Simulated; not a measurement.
Computed with DFT PBE, scalar-relativistic, plane waves, PAW. All cells share a 420 eV cutoff and Γ-centred k meshes spaced at most about 0.3 Å⁻¹ (2π included). No spin polarisation.

All energies are static (0 K, no zero-point motion).

Question: Which of these relaxed structures of CaBe2O3 is the lowest in energy?
A. Space group Cmmm (No. 65), orthorhombic, a = 4.779 Å, b = 8.454 Å, c = 2.645 Å. Around Ca lie 2 O at 2.39 Å, 2 Ca at 2.65 Å, 6 Be at 2.71–2.83 Å and 8 O at 2.76 Å; Be has 1 O at 1.52 Å, 4 O at 1.88 Å, 4 Be at 2.65–2.67 Å and 3 Ca at 2.71–2.83 Å; O on a site of symmetry mmm is surrounded by 2 Be at 1.52 Å and 2 Ca at 2.39 Å; O on a site of symmetry 2/m is surrounded by 4 Be at 1.88 Å.
B. Space group R-3m (No. 166), trigonal, a = 5.220 Å, c = 11.791 Å. Ca has 2 Be at 2.32 Å and 6 O at 2.48 Å; around Be lie 3 O at 1.55 Å and 1 Ca at 2.32 Å; O has 2 Be at 1.55 Å and 2 Ca at 2.48 Å.
C. Space group P6/mmm (No. 191), hexagonal, a = 4.877 Å, c = 2.488 Å. Around Ca lie 2 Ca at 2.49 Å, 12 O at 2.74 Å and 6 Be at 2.82 Å; Be is surrounded by 6 O at 1.88 Å, 2 Be at 2.49 Å, 3 Be at 2.82 Å and 3 Ca at 2.82 Å; O has 4 Be at 1.88 Å, 6 O at 2.44–2.49 Å and 4 Ca at 2.74 Å.

Answer: B. The next of these, A, lies 187 meV/atom higher. Counting O atoms around Be and Ca (those within 1.25 times the shortest such distance or 1.15 times the sum of covalent radii; a plus sign parts nearer from farther groups): B has Ca 6, Be 3; A has Ca 2+8, Be 1+4; C has Ca 12, Be 6. All come from invented guesses. The lowest form computed isn't among them: it has space group P4mm (No. 99), 12.1 Å³/atom and lies 56 meV/atom below the best shown.

Cells relaxed within their symmetry can be saddle points. Some types were kept out of the candidates beforehand, so the set may lack a known form.
